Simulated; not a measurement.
The elements of this relaxed trial crystal are hidden behind letters.

```
lattice vectors (Å)
   4.0017    0.0000    0.0000
   0.0000    4.0017    0.0000
   0.0000    0.0000    8.3697
fractional positions
X 0.0000 0.0000 0.6623
X 0.0000 0.0000 0.3377
X 0.5000 0.5000 0.6633
X 0.5000 0.5000 0.3367
X 0.0000 0.0000 0.0000
Z 0.0000 0.5000 0.8239
Z 0.0000 0.5000 0.1761
Z 0.0000 0.5000 0.5000
Z 0.5000 0.0000 0.8239
Z 0.5000 0.0000 0.1761
Z 0.5000 0.0000 0.5000
Q 0.5000 0.5000 0.0000
```

All numbers below come from an electronic-structure code, DFT PBE, scalar-relativistic, plane waves, PAW. The final run on the 12-atom cell used 420 eV, a Γ-centred 10×10×6 mesh, 0.10 eV smearing and collinear spin.

| Quantity | Value |
| --- | --- |
| Space group | P4/mmm (No. 123) |
| Conventional cell | a = 4.002 Å, c = 8.370 Å |
| Volume per atom | 11.17 Å³ |
| Density | 6.99 g/cm³ |
| Energy over the elements | −0.40 eV/atom |
| Gap on the 10×10×6 mesh of the 12-atom cell | 0 eV (a metal) |
| Net moment per atom | 0.24 μB |

Energies are uncorrected and count from the elements' standard states at the same level.

Question: X is a d-block element of period 4, Z is a p-block element of period 3 and Q is a d-block element of period 5. Which elements are they?

Answer: X = Co, Z = Si, Q = Ru, so the formula is Co5Si6Ru. Density times volume gives a mean mass of 6.99 × 11.17/1.6605 = 47.0 u per atom, and this set has 47.0 u. Co on a site of symmetry 4mm has 8 Si at 2.42 Å and 6 Co at 2.72–2.83 Å; Si on a site of symmetry 2mm is surrounded by 6 Co at 2.41–2.49 Å, 2 Ru at 2.49 Å and 6 Si at 2.71–2.95 Å; around Ru lie 8 Si at 2.49 Å and 6 Co at 2.82–2.83 Å; 3 more sites not described. Other sets within the hints have nearly the same mass, so mass alone doesn't settle it; this one was computed.

The magnetic state reached may not be the lowest. Symmetry constrained the relaxation, so the result can be a saddle point.

Wall time of the runs with 12 atoms in the input, where recorded: PBE single point, 8.4 s; PBE cell relaxation (2 runs), 40 s to 3 min each. They ran on 4 threads of AMD EPYC 9R45 (Zen 5). Launch command: `dft run input.yaml --threads 4 --pin off --max-ram 8192MiB --backend cpu --events-out ev --progress --plain --runs-dir out`. The times give a sense of scale, and aren't a controlled comparison. The hosts were shared with other jobs. The program was a development build.
